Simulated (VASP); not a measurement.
Runs of VASP 6.6.1 on NaCr. The structure is cubic, space group Pm-3m (No. 221). Conventional cell: a = 3.264 Å, b = 3.264 Å, c = 3.264 Å, α = 90.00°, β = 90.00°, γ = 90.00°. Na (site symmetry m-3m) is surrounded by 8 Cr at 2.83 Å. Cr (site symmetry m-3m) is surrounded by 8 Na at 2.83 Å. The cell was built by a generator and needn't be a form met in nature.

```csv
task,level,U,cell,cutoff (eV),smearing,other keys,gap on the mesh (eV),pressure (GPa),moment (μB)
relaxation of the atoms,PBEsol,-,atoms relaxed,520,methfessel-paxton 0.2 eV,-,none,13.2,(a)
single point,PBEsol+U,Cr d U = 6.2 eV,as given,520,gaussian 0.1 eV,-,none,17.3,5.13
electron localisation function,r2SCAN+D3(BJ)+U,Cr d U = 4 eV,as given,450,fermi-dirac 0.02 eV,ENCUT = 450; AMIX = 0.2; BMIX = 0.0001; AMIX_MAG = 0.8; …,none,17.7,5.10
single point,PBE,-,as given,520,fermi-dirac 0.05 eV,-,none,15.5,(b)
relaxation of cell and atoms,PBE,-,relaxed,600,methfessel-paxton 0.2 eV,-,none,0.0,4.94
```

Alike in all rows: potentials or basis VASP PAW PBE potentials, release 64 (Na_pv, Cr_pv); spin collinear, ferromagnetic start; k mesh 8 × 8 × 8.

Problem. Fill in the values left out.

Solution. (a) 4.54; (b) 4.52.

Caveats: the PAW data sets were made with another functional, which shifts forces and pressure a little (some runs); the U is typed as a test and isn't derived for this compound (some runs); the relaxation stopped at its first step, so nothing moved (some runs); pairwise dispersion overbinds metals, which lowers pressure and volume (some runs); so large a pressure means that the cell lies far from this level's equilibrium, or that cutoff or potentials fall short (some runs).

A gap of «none» marks a metal or a gap under the smearing width.

Time and hardware: 5 timed runs behind this (inputs of 2 atoms) took 30 s to 5.8 min of wall time each (median 45 s), on one MPI rank of Intel Xeon Platinum 8175M (Skylake/Cascade Lake). Among them: PBEsol relaxation, 30 s; PBEsol+U single point, 37 s; PBE single point, 45 s; PBE cell relaxation, 5.8 min. Launch command of the longest: `mpirun -np 1 vasp_std > vasp.out`. Each time covers all that its run computed. The hosts were shared, so the times are rough.
